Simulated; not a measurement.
Level of theory: DFT PBE, scalar-relativistic, plane waves, PAW. Settings: cutoff 420 eV, Γ-centred meshes spaced at most about 0.3 Å⁻¹, and about 0.25 Å⁻¹ or finer for metals (2π included), Gaussian smearing. No spin polarisation.

Temperature and zero-point effects are left out.

**Question.** Order these relaxed structures of BaHfRe3B by energy, lowest first, with the energy over the lowest of them.
1.

Space group P3m1 (No. 156). a = 5.025 Å, b = 5.025 Å, c = 7.673 Å, α = 90.00°, β = 90.00°, γ = 120.00°
```json
{"atom": "Ba", "site": "1a", "symmetry": "3m.", "x": "0.0000", "y": "0.0000", "z": "0.3467"}
{"atom": "Hf", "site": "1a", "symmetry": "3m.", "x": "0.0000", "y": "0.0000", "z": "0.8454"}
{"atom": "Re", "site": "3d", "symmetry": ".m.", "x": "0.5006", "y": "0.4994", "z": "0.0291"}
{"atom": "B", "site": "1c", "symmetry": "3m.", "x": "0.6667", "y": "0.3333", "z": "0.8047"}
```

2.

Space group P2/m (No. 10). a = 5.976 Å, b = 3.078 Å, c = 6.941 Å, α = 90.00°, β = 113.64°, γ = 90.00°
| atom | site | symmetry | x | y | z |
| --- | --- | --- | --- | --- | --- |
| Ba | 1g | 2/m | 0.5000 | 0.0000 | 0.5000 |
| Hf | 1b | 2/m | 0.0000 | 0.5000 | 0.0000 |
| Re | 2m | m | 0.1520 | 0.0000 | 0.7342 |
| Re | 1e | 2/m | 0.5000 | 0.5000 | 0.0000 |
| B | 1f | 2/m | 0.0000 | 0.5000 | 0.5000 |

**Answer.** 2 (0 meV/atom), 1 (347 meV/atom). Counting Ba, Hf or Re atoms around B (for each partner element, those within 1.25 times its shortest distance or 1.15 times the sum of covalent radii, where it is the nearest in units of that sum or under 1.3; a plus sign parts groups by distance over the sum of covalent radii): cell 2 has B 4+4; cell 1 has B 3+3. Both come from invented guesses. Even the lowest of the cells shown lies +0.31 eV/atom against the elements.

Spin–orbit coupling, which can matter for Hf and Re, is left out. Cells relaxed within their symmetry can be saddle points. Some types were kept out of the candidates beforehand, so the set may lack a known form.
